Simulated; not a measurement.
Theory: DFT PBE, scalar-relativistic, plane waves, PAW. All cells share a 420 eV cutoff and Γ-centred k meshes spaced at most about 0.3 Å⁻¹ (about 0.25 or finer for metals, 2π included). No spin polarisation in the final relaxations.

All energies are static (0 K, no zero-point motion).

Two relaxed structures of Li3LaTe:

A.

Space group R3m:H (No. 160). a = 5.549 Å, b = 5.549 Å, c = 17.051 Å, α = 90.00°, β = 90.00°, γ = 120.00°
| atom | site | symmetry | x | y | z |
| --- | --- | --- | --- | --- | --- |
| Li | 9b | .m | 0.5000 | 0.5000 | 0.0305 |
| La | 3a | 3m | 0.6667 | 0.3333 | 0.2116 |
| Te | 3a | 3m | 0.0000 | 0.0000 | 0.2306 |

B.

Space group I4mm (No. 107). a = 4.367 Å, b = 4.367 Å, c = 12.830 Å, α = 90.00°, β = 90.00°, γ = 90.00°
```
atom  site  symmetry       x       y       z
  Li    2a       4mm  0.0000  0.0000  0.4089
  Li    4b      2mm.  0.5000  0.0000  0.2667
  La    2a       4mm  0.0000  0.0000  0.0308
  Te    2a       4mm  0.5000  0.5000  0.1209
```

**Question.** Which form is favoured at zero pressure, and by what margin per atom?

**Answer.** B is lower, by 0.33 eV/atom. A has space group R3m (No. 160), 30.3 Å³/atom and no gap on its mesh; B has space group I4mm (No. 107), 24.5 Å³/atom and no gap. Counting La or Li atoms around Te (for each partner element, those within 1.25 times its shortest distance or 1.15 times the sum of covalent radii, where it is the nearest in units of that sum or under 1.3), A has Te 6 and B has Te 9. The denser one is the lower, and pressure would at first widen the difference. Both come from invented guesses.

These runs have no spin–orbit coupling, which can matter for Te. Cells relaxed within their symmetry can be saddle points.

Timing: of two of the runs behind this (PBE cell relaxation; inputs of 5 atoms), the shorter needed 4.6 min of wall time and the longer 8.2 min, on one thread of AMD EPYC 7R43 (Zen 3). Launch command: `dft run input.yaml --threads 1 --pin off --max-ram 2560MiB --backend cpu --events-out ev --progress --plain --runs-dir out`. The hosts were shared, and the program was a development build.
